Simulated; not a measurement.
Input

```yaml
crystal:
  lattice:
    - [4.970890442, 0.0, 0.0]
    - [-2.485445221, 4.3049174022, 0.0]
    - [0.0, 0.0, 3.1346084859]
  atoms:
    - { symbol: Sc, position: [0.0, 1.0, 0.0] }
    - { symbol: Sc, position: [0.3333333333, 0.6666666667, 0.5] }
    - { symbol: Sc, position: [0.6666666667, 0.3333333333, 0.5] }
hamiltonian:
  xc: lda
  pseudopotentials:
    kind: paw
    paw:
      Sc: "pseudopotentials/Sc.paw"
basis:
  ecutwfc: 420
  fft_grid_basis: typed
kpoints:
  mp_grid: { grid: [10, 10, 13], shift: [0, 0, 0] }
magnetization:
  spin_polarized: false
scf:
  occupations: { method: fermi_dirac, width: 0.1 }
```

Terminal output

```
Warning: the record states the generating functional pbe (its physics header spells it `PBE`), which answers neither for hamiltonian.xc's functional nor for the lda family's — results may be inconsistent (PPs are generated against a specific XC)
Engine: dft, aarch64-unknown-linux-gnu
Pseudopotentials: kind: paw
Pseudopotential: Sc, paw, valence charge 11, recommended cutoff 420 eV (normal) 
Functional definition: SPW92
  exchange = slater_x
  correlation = pw_c
Crystal: 3 atoms, lattice volume = 67.078 Å³
Basis set: ecut = 420 eV, 1337 PW (Γ)
Bands: 21, of which v1, the nominal top of the filled ones, is band 17 counted from 1 (16 counted from 0)
Symmetry: 24 space group operations
Space group: P6/mmm (ITA 191), of the structure as read, at distance tolerance 4.1e-5 Å
k-points: 98 of 1300
Non-local potential: Sc, projectors of the file, l = 0: 3, l = 1: 2, l = 2: 3, l = 3: 1
PAW form: soft (Blöchl's): semilocal exchange-correlation on the pseudo side does not see the compensation charge
PAW frozen core: Sc, regenerated for the run's functional, and the local potential with it (the file was generated under x = pbe(κ = 0.804, μ = 0.2195149727645171), c = pbe(β = 0.06672455060314922))
PAW one-centre angular grid: Sc, 590 points (default); XC on 64 Gauss nodes
Initial density: superposition of atomic densities (neutral atoms: chi_scale 0, normalization atom), corrected by the library's trained network
Initial wavefunctions: pseudopotential atomic-orbital guess
Functional: x = slater, c = lda
SCF iter   1: F=—  HF=-6266.974222 eV  |F-HF|=—  |Δ(HF+E_count)|=         —  Δρ=5.14e-3  dr2=8.87e-3  ethr=1.77e-3  ⟨swp⟩=3.9  Hψ=7360  notcnv=0
SCF iter   2: F=—  HF=-6266.974145 eV  |F-HF|=—  |Δ(HF+E_count)|=   7.67e-5  Δρ=2.91e-3  dr2=2.99e-3  ethr=2.69e-5  ⟨swp⟩=1.4  Hψ=3143  notcnv=0
SCF iter   3: F=—  HF=-6266.974584 eV  |F-HF|=—  |Δ(HF+E_count)|=   4.39e-4  Δρ=3.75e-4  dr2=6.88e-5  ethr=9.06e-6  ⟨swp⟩=1.3  Hψ=2099  notcnv=0
SCF iter   4: F=—  HF=-6266.974575 eV  |F-HF|=—  |Δ(HF+E_count)|=   9.09e-6  Δρ=4.79e-5  dr2=1.31e-6  ethr=2.09e-7  ⟨swp⟩=2.7  Hψ=3767  notcnv=0
SCF iter   5: F=—  HF=-6266.974575 eV  |F-HF|=—  |Δ(HF+E_count)|=   3.34e-7  Δρ=9.74e-6  dr2=1.29e-7  ethr=3.98e-9  ⟨swp⟩=2.1  Hψ=3585  notcnv=0
SCF iter   6: F=-6266.974575 eV  HF=-6266.974575 eV  |F-HF|=1.11e-8  |Δ(HF+E_count)|=   2.13e-8  Δρ=3.16e-6  dr2=1.42e-8  ethr=3.03e-10  ⟨swp⟩=2.0  Hψ=4067  notcnv=0
SCF 1 converged in 6 iterations: F = -6266.974575 eV  dr2 = 1.42e-8
SCF converged after 6 iterations
Free energy (F): -6266.974575 eV
Harris-Foulkes:  -6266.974575 eV  (|F-HF|=1.11e-8)
Internal energy: -6266.792524 eV  (E = F + TS)
E sigma→0 (E₀):  -6266.883549 eV
Entropy (-TS):   -0.182051 eV (-60.684 meV/atom)
Fermi energy:    10.065317 eV
--- Per-component energies (eV) ---
  E_band       = -465.543598
  E_kinetic    = 784.986499
  E_local      = -2427.666775  (includes V_loc(G=0)·N_el)
  E_nonlocal   = 262.676523
  E_hartree    = 826.726502
  E_xc         = -309.794421
  E_vxc        = -386.230706  (∫ρ·V_xc dr)
  E_paw        = -2730.853898  (= ΣΔE_a)
  E_vpaw       = -352.761958  (= ΣTr[D̂ρ^β])
  E_aug_tail   = 0.000030  (compensation charges beyond the density's cutoff)
  E_ewald      = -2673.781754
  E_core_change = 0.914768  (= ΣΔE_core)
  E_smearing   = -0.182051  (= −TS)
  E_closure    = 0.000000  (closes the sum)
  Σ components = -6266.974575   (vs F -6266.974575, Δ=0.00e0)
```

The run behind this (3 atoms in its input) needed 2.3 s of wall time on 2 threads (processor not recorded). The program was a development build.
